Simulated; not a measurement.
# GaAsO₄ — O-17 NMR of the central transition

Cell: a refined structure from the COD, its atoms then relaxed with PBE in this cell.

Space group P3_121 (No. 152); a = 4.9942, c = 11.3816 Å, γ = 120.00°.

```
site  Wyckoff  site symmetry       x       y       z
  Ga       3a            .2.  0.4465  0.0000  0.3333
  As       3b            .2.  0.4456  0.0000  0.8333
  O7       6c              1  0.3913  0.3224  0.3805
 O13       6c              1  0.3902  0.2994  0.8697
```

One atom of each set is listed.

Method: Kohn–Sham DFT, r2SCAN, plane waves and PAW, scalar-relativistic, 500 eV cutoff, Γ-centred 5×5×2 k-points, Fermi–Dirac smearing 0.02 eV.

O-17 has I = 5/2 and Q = -25.58 mb (Pyykkö 2018); at 11.7 T its Larmor frequency is ν₀ = 67.6 MHz. Only the quadrupole interaction is simulated: positions count from each site's isotropic chemical shift, and J coupling is left out, as are shift anisotropy and dipolar coupling, which fast spinning averages.

**Question.** Give C_Q, η, the quadrupolar product P_Q = |C_Q|(1 + η²/3)^½, the second-order isotropic shift and the breadth of the pattern (fast magic-angle spinning) for each O site.

**Answer.** 

```
site                                 first shell  C_Q (MHz)     η  P_Q (MHz)  δ_QIS (ppm)  breadth (kHz)
  O7  1 As at 1.71 Å, 1 Ga at 1.84 Å, angle 127°      -8.65  0.57       9.11         -109           17.1
 O13  1 As at 1.70 Å, 1 Ga at 1.85 Å, angle 126°      -8.71  0.48       9.04         -107           16.9
```

δ_QIS = −(ν_Q²/30ν₀²)[I(I+1) − 3/4](1 + η²/3) × 10⁶ ppm with ν_Q = 3|C_Q|/[2I(2I−1)]; it falls as 1/B₀² in ppm, and the breadth as 1/B₀ in kHz.

The broadest static pattern spans 52 kHz. The table holds for spinning faster than that; slower spinning leaves sidebands.

At O7 and O13 V_zz points along the shorter of its two bonds, to As (within 12°) in each case.

The largest force is 0.6 eV/Å, so the atoms aren't at the calculated equilibrium and relaxing them would move these values.

The run took 57 s of wall time (57 s of CPU time) and 1.1 GiB at its peak, on 1 thread of Arm Neoverse V2 (aarch64; 8 cores open to the job, memory cap 2.5 GiB, no GPU), a shared host with a load of 0.2 a core.
